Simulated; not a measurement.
Computed with DFT PBE, scalar-relativistic, plane waves, PAW. Settings: cutoff 420 eV, Γ-centred meshes spaced at most about 0.3 Å⁻¹, and about 0.25 Å⁻¹ or finer for metals (2π included), Gaussian smearing. No spin polarisation.

These are static total energies at zero pressure.

Compare these two cells of InCu₃O₃, each relaxed at this level.

A.

```yaml
crystal:
  lattice:
    - [3.19753, 1.84609, 5.05925]
    - [-3.19753, 1.84609, 5.05925]
    - [0.00000, -3.69219, 5.05925]
  atoms:
    - { symbol: In, position: [0.50000, 0.50000, 0.50000] }
    - { symbol: In, position: [0.00000, 0.00000, 0.00000] }
    - { symbol: Cu, position: [0.50000, 0.00000, 0.00000] }
    - { symbol: Cu, position: [0.50000, 0.50000, 0.00000] }
    - { symbol: Cu, position: [0.00000, 0.00000, 0.50000] }
    - { symbol: Cu, position: [0.50000, 0.00000, 0.50000] }
    - { symbol: Cu, position: [0.00000, 0.50000, 0.50000] }
    - { symbol: Cu, position: [0.00000, 0.50000, 0.00000] }
    - { symbol: O, position: [0.33696, 0.75000, 0.16304] }
    - { symbol: O, position: [0.66304, 0.25000, 0.83696] }
    - { symbol: O, position: [0.75000, 0.16304, 0.33696] }
    - { symbol: O, position: [0.25000, 0.83696, 0.66304] }
    - { symbol: O, position: [0.83696, 0.66304, 0.25000] }
    - { symbol: O, position: [0.16304, 0.33696, 0.75000] }
```

B.

```yaml
crystal:
  lattice:
    - [3.35305, 0.00000, 0.00000]
    - [-1.67653, 2.90383, 0.00000]
    - [0.00000, 0.00000, 9.93740]
  atoms:
    - { symbol: In, position: [0.00000, 0.00000, 0.00000] }
    - { symbol: Cu, position: [0.33333, 0.66667, 0.30859] }
    - { symbol: Cu, position: [0.33333, 0.66667, 0.69141] }
    - { symbol: Cu, position: [0.00000, 0.00000, 0.50000] }
    - { symbol: O, position: [0.33333, 0.66667, 0.12447] }
    - { symbol: O, position: [0.33333, 0.66667, 0.50000] }
    - { symbol: O, position: [0.33333, 0.66667, 0.87553] }
```

**Question.** Which would you expect to be lower, and how large is the difference?

**Answer.** A is lower, by 12 meV/atom. A has space group R-3c (No. 167), 12.8 Å³/atom and no gap on its mesh; B has space group P-6m2 (No. 187), 13.8 Å³/atom and no gap. Counting O atoms around Cu and In (those within 1.25 times the shortest such distance or 1.15 times the sum of covalent radii, 1.27 where that leaves under three; a slash parts the counts of unlike sites), A has In 6, Cu 2 and B has In 6, Cu 2/3. The denser one is the lower, and pressure would at first widen the difference. In A, In has 6 O at 2.31 Å; Cu is surrounded by 2 O at 1.88 Å; around O lie 2 Cu at 1.88 Å and 2 In at 2.31 Å. In B, around In lie 6 O at 2.30 Å; Cu on a site of symmetry 3m is surrounded by 2 O at 1.83–1.90 Å; around O on a site of symmetry 3m lie 1 Cu at 1.83 Å and 3 In at 2.30 Å; 2 more sites not described. Both come from invented guesses.

The k mesh leaves some 4 meV/atom of noise in the energy of each metallic cell. The zero gap of R-3c, P-6m2 may come from the functional, which often closes small gaps. No Hubbard U is applied to the 3d shell of Cu. Cells relaxed within their symmetry can be saddle points.
